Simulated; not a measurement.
# NiBi in the rocksalt structure

Method: r²SCAN, scalar-relativistic; collinear spin; PAW, 500 eV, 10×10×10 k-mesh, Gaussian smearing of 0.05 eV; PAW files: the program's generated set soft_2.

```yaml
crystal:
  lattice:
    - [0.00000, 2.70205, 2.70205]
    - [2.70205, 0.00000, 2.70205]
    - [2.70205, 2.70205, 0.00000]
  atoms:
    - { symbol: Ni, position: [0.50000, 0.50000, 0.50000] }
    - { symbol: Bi, position: [0.00000, 0.00000, 0.00000] }
```

The structure was built from a prototype; whether the compound forms in it isn't claimed.

Magnetic state: non-magnetic, site spin moments none.

The run above is the reference. The same cell was run again with other input settings; several of them aren't fit for production, so the rows show the settings' effect and aren't properties of the material.

```tsv
keys changed	outcome	ΔE (meV/atom)	P (GPa)	gap on the mesh (eV)	cell moment (μB)	largest force component (eV/Å)	SCF iterations	rough core-seconds	new warnings
none (reference)	converged	0.0	0.0	metal	0.00	0.000	–	–	–
scf.mixing.algorithm: "msr1"; scf.mixing.beta: 0.3; scf.mixing.ndim: 8; scf.occupations.width: 0.05 → 0.3; hamiltonian.dispersion: "d3bj"	converged	–	-1.7	metal	0.00	0.000	16	14	dispersion damping borrowed
accuracy: "medium"; scf.mixing.algorithm: "anderson"; scf.mixing.beta: 0.1; scf.mixing.ndim: 4	converged	0.0	0.0	metal	0.00	0.000	119	190	–
scf.convergence.dr2_threshold: 0.0001	converged	0.0	0.0	metal	0.00	0.000	70	60	force scf threshold loose; stress scf threshold loose
```

ΔE is the energy with the smearing extrapolated to zero. It is left out where the change alters the Hamiltonian or the spin treatment. The varied runs start from atomic densities (corrected by the program's trained start where that serves), with the default search for lower states unless a row changes it.

(1) What happens with these changes: scf.algorithm: "density_mixing"; kpoints.mp_grid.grid: [10, 10, 10] → [3, 3, 3]?

(2) What happens with these changes: scf.occupations.width: 0.05 → null; scf.occupations.method: "gaussian" → "tetrahedron"; hamiltonian.hubbard: {"sites": [{"species": "Ni", "l": "d", "u_eff": 2.0}], "double_counting": "fll"}; scf.mixing.algorithm: "msr1"; scf.mixing.beta: 0.2?

Answers:

(1) outcome converged, ΔE (meV/atom) -37.5, P (GPa) -1.1, gap on the mesh (eV) metal, cell moment (μB) -0.26, largest force component (eV/Å) 0.000, SCF iterations 18, rough core-seconds 4.

(2) outcome converged, P (GPa) -0.2, gap on the mesh (eV) metal, cell moment (μB) 0.00, largest force component (eV/Å) 0.000, SCF iterations 21, rough core-seconds 21, new warnings band table not solved further; filled band counts differ across k points; tetrahedron derivatives may miss energy slope.

The pair part of a dispersion correction pulls inward (a three-body part mostly pushes out), and in metals and ionic crystals with large ions it often overbinds.

1 further run (cut off, refused for memory, with changed atoms or starts, or in doubt) is left out.

Of the reference: Spin–orbit coupling, which matters for such heavy elements, is left out.

Hardware for the timed runs behind this: 2 threads of Arm Neoverse V2. The hosts were shared with other jobs. The program was a development build.
